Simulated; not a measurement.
# LiBH$_{4}$ (P1)

Method: DFT PBE, scalar-relativistic, plane waves, PAW.

Cutoff 420 eV; k points 4×4×4 on the computed 24-atom cell (Γ-centred); Gaussian smearing, width 0.02 eV; no spin polarisation.

The structure is relaxed at this level of theory with its symmetry kept, and needn't be the ground state of this composition.

```cif
data_structure
_symmetry_space_group_name_H-M 'P1'
_symmetry_Int_Tables_number 1
_cell_length_a 6.8350
_cell_length_b 6.8960
_cell_length_c 6.9072
_cell_angle_alpha 109.984
_cell_angle_beta 105.133
_cell_angle_gamma 110.680
_cell_volume 257.86
loop_
_atom_site_label
_atom_site_type_symbol
_atom_site_symmetry_multiplicity
_atom_site_Wyckoff_symbol
_atom_site_fract_x
_atom_site_fract_y
_atom_site_fract_z
_atom_site_occupancy
Li1 Li 1 a 0.76085 0.75048 0.76178 1
Li2 Li 1 a 0.06336 0.32897 0.98560 1
Li3 Li 1 a 0.32813 0.99308 0.07560 1
Li4 Li 1 a 0.00747 0.12017 0.36196 1
B1 B 1 a 0.64335 0.97048 0.02874 1
B2 B 1 a 0.99082 0.62135 0.96182 1
B3 B 1 a 0.34682 0.35961 0.32918 1
B4 B 1 a 0.98353 0.00778 0.64245 1
H1 H 1 a 0.55739 0.75748 0.90781 1
H2 H 1 a 0.84494 0.51157 0.76294 1
H3 H 1 a 0.53814 0.53089 0.45099 1
H4 H 1 a 0.82520 0.02392 0.68718 1
H5 H 1 a 0.84453 0.07499 0.05749 1
H6 H 1 a 0.92822 0.52315 0.06896 1
H7 H 1 a 0.19763 0.41455 0.34847 1
H8 H 1 a 0.13738 0.20679 0.70445 1
H9 H 1 a 0.53810 0.05064 0.93857 1
H10 H 1 a 0.17592 0.63583 0.96281 1
H11 H 1 a 0.32830 0.29554 0.13245 1
H12 H 1 a 0.06844 0.91833 0.73965 1
H13 H 1 a 0.64306 0.00516 0.21571 1
H14 H 1 a 0.01685 0.82078 0.05955 1
H15 H 1 a 0.33057 0.20057 0.37834 1
H16 H 1 a 0.90101 0.87790 0.43748 1
```

| Quantity | Value |
| --- | --- |
| Space group | P1 (No. 1) |
| Volume per atom | 72.5 bohr³ |
| Formation energy from the elements' standard states (uncorrected) | -0.321 eV/atom |
| Kohn–Sham band gap | 6.71 eV |
| Orbital (Löwdin) character of the top 1 eV of the valence band | B 2p 49 %, H 1s 49 % |

The cell was found from a structure generator's guess, not taken from experiment. Kohn–Sham gaps at this level usually fall short of measured ones.

Wall times with 24 atoms in the input, where recorded: PBE cell relaxation, 2.5 min; PBE single point, 7 min. They ran on one thread of Arm Neoverse V1. Launch command: `dft run input.yaml --threads 1 --pin off --max-ram 2560MiB --backend cpu --events-out ev --progress --plain --runs-dir out`. Each time covers all that its run computed. The hosts were shared, so the times are rough. The program was a development build.
